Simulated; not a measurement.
# HfAs (antiNiAs): other levels of theory at one geometry

An exercise on one series of results from a longer session: the logs are not shown, and one member is left open.

Computed with an electronic-structure code (DFT at several levels, plane waves, PAW, unless a step's input says otherwise).

2 further runs of the same task are left out: 1 that didn't finish, 1 set aside as unsound or not needed. Runs told in other sessions of the task aren't counted.

### The structure to begin with

Symmetry: P6_3/mmc, No. 194, hexagonal system. Conventional cell: a = 3.707 Å, b = 3.707 Å, c = 6.754 Å, α = 90.00°, β = 90.00°, γ = 120.00°. Around Hf (site symmetry -6m2) lie 6 As at 2.73 Å. Around As (site symmetry -3m) lie 6 Hf at 2.73 Å.

Coordinates:

```cif
data_structure
_symmetry_space_group_name_H-M 'P6_3/mmc'
_symmetry_Int_Tables_number 194
_cell_length_a 3.7073
_cell_length_b 3.7073
_cell_length_c 6.7535
_cell_angle_alpha 90.000
_cell_angle_beta 90.000
_cell_angle_gamma 120.000
_cell_volume 80.39
loop_
_atom_site_label
_atom_site_type_symbol
_atom_site_symmetry_multiplicity
_atom_site_Wyckoff_symbol
_atom_site_fract_x
_atom_site_fract_y
_atom_site_fract_z
_atom_site_occupancy
Hf1 Hf 2 c 0.33333 0.66667 0.25000 1
As1 As 2 a 0.00000 0.00000 0.00000 1
```

An earlier run at PBE left this cell at 20.097 Å³/atom and 0.00 GPa (10×10×6 mesh), a metal on this mesh.

Levels to run: PBE+SOC; r²SCAN; PBEsol; LDA. Hardware: 2 threads of Arm Neoverse V1, shared host.

Set-up of the first run:

Input file input.yaml:

```yaml
crystal:
  lattice:
    - [3.7073300204, 0.0, 0.0]
    - [-1.8536650102, 3.2106419779, 0.0]
    - [0.0, 0.0, 6.7535165968]
  atoms:
    - { symbol: Hf, position: [0.3333333333, 0.6666666667, 0.25] }
    - { symbol: Hf, position: [0.6666666667, 0.3333333333, 0.75] }
    - { symbol: As, position: [0.0, 0.0, 0.0] }
    - { symbol: As, position: [0.0, 0.0, 0.5] }
basis:
  ecutwfc: 420
  ecutrho_ratio: 4
kpoints:
  mp_grid: { grid: [10, 10, 6] }
hamiltonian:
  xc: pbe
scf:
  occupations: { method: gaussian, width: 0.05 }
output:
  forces: true
  stress: true
  eigenvalues: true
  populations: true
  dos: { projected: true, de: 0.02 }
  write_density: true
  write_potential: true
  elf: true
  volumetric_format: npy
magnetization:
  noncollinear: true
  spin_orbit: true
```

On the command line:

```
$ dft run input.yaml --threads 2 --pin off --max-ram 2662MiB --backend cpu --events-out ev --progress --plain --runs-dir out
```

Steps of the session up to this table: PBE+SOC; r²SCAN; PBEsol; LDA.

One table of the session follows, with a row left open; its other results are not shown here.

```
  level  pressure (GPa)
    PBE             0.0
    LDA            -7.7
 PBEsol               ?
PBE+SOC            -0.1
 r²SCAN            -1.7
```

Q: Estimate the row for PBEsol from the others.

The run gave: pressure (GPa): -4.6. In the column «pressure (GPa)» it lies between LDA (-7.7) and r²SCAN (-1.7).

The pressure runs from -7.7 GPa (LDA) to 0.0 GPa (PBE); a negative pressure means that level wants a smaller cell, a positive one a larger cell. Total energies of different levels have different zeros and can't be compared.

Wall time of the runs with 4 atoms in the input: LDA single point, 8.5 s; PBEsol single point, 8.5 s; r2SCAN single point, 20 s; PBE single point, 49 s; PBE single point with spin-orbit coupling, 92 s. They ran on 2 threads of Arm Neoverse V1. This isn't a like-for-like benchmark. The machines were shared, so the times are rough. The program was a development build.
